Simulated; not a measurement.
Wanted: the native input for a run.

- Task: relaxation of cell and atoms
- Functional: PBEsol
- Potentials or basis: built-in PAW
- Cutoff: 420 eV (not typed: the program's choice for these potentials)
- k mesh: 8 × 8 × 8
- Occupations: fermi-dirac, width 0.05 eV
- Spin: no spin polarisation

Crystal: TiAs.

```
Ti As
1.0
     3.19461    0.00000    0.00000
     0.00000    3.19461    0.00000
     0.00000    0.00000    3.19461
Ti As
1 1
Cartesian
  1.5973 1.5973 1.5973
  0.0000 0.0000 0.0000
```

The cell was built by a generator and needn't be a form met in nature.

The input as run:

input.yaml

```yaml
crystal:
  lattice:
    - [3.19461, 0.0, 0.0]
    - [0.0, 3.19461, 0.0]
    - [0.0, 0.0, 3.19461]
  atoms:
    - { symbol: Ti, position: [0.5, 0.5, 0.5] }
    - { symbol: As, position: [0.0, 0.0, 0.0] }
hamiltonian:
  xc: pbesol
  pseudopotentials: { kind: paw }
kpoints:
  mp_grid: { grid: [8, 8, 8] }
scf:
  occupations: { method: fermi_dirac, width: 0.05 }
output:
  forces: true
  stress: true
  eigenvalues: true
relax:
  f_tol: 0.01
  max_steps: 40
  cell: { stress_tol: 0.05 }
```

Potentials or basis: built-in PAW.

Launch:

```sh
$ dft run input.yaml --threads 2 --pin off --max-ram 5632MiB --backend cpu --events-out ev --progress --plain --runs-dir out
```

It gave:

```
Relaxed volume                         : 15.61 Å³/atom
Relaxed cell                           : a = 3.149 Å, b = 3.149 Å, c = 3.149 Å, α = 90.00°, β = 90.00°, γ = 90.00°
Space group after relaxing (to 0.05 Å) : Pm-3m (No. 221)
Energy gained by relaxing              : 11.6 meV/atom
Ionic steps                            : 5
Pressure after relaxing                : 0.0 GPa
Band gap on the k mesh                 : none (metal or under the smearing width)
```

Caveat: the plane-wave basis is chosen anew once the cell has moved, so the energies of steps on either side of that aren't comparable; the PAW data sets come from PBE, with cores solved anew for the run's functional, which leaves a small shift of forces and pressure.

Wall time 7.7 s on 2 threads of Intel(R) Xeon(R) Processor @ 2.70GHz, with other jobs on the host, peak memory 0.36 GiB.
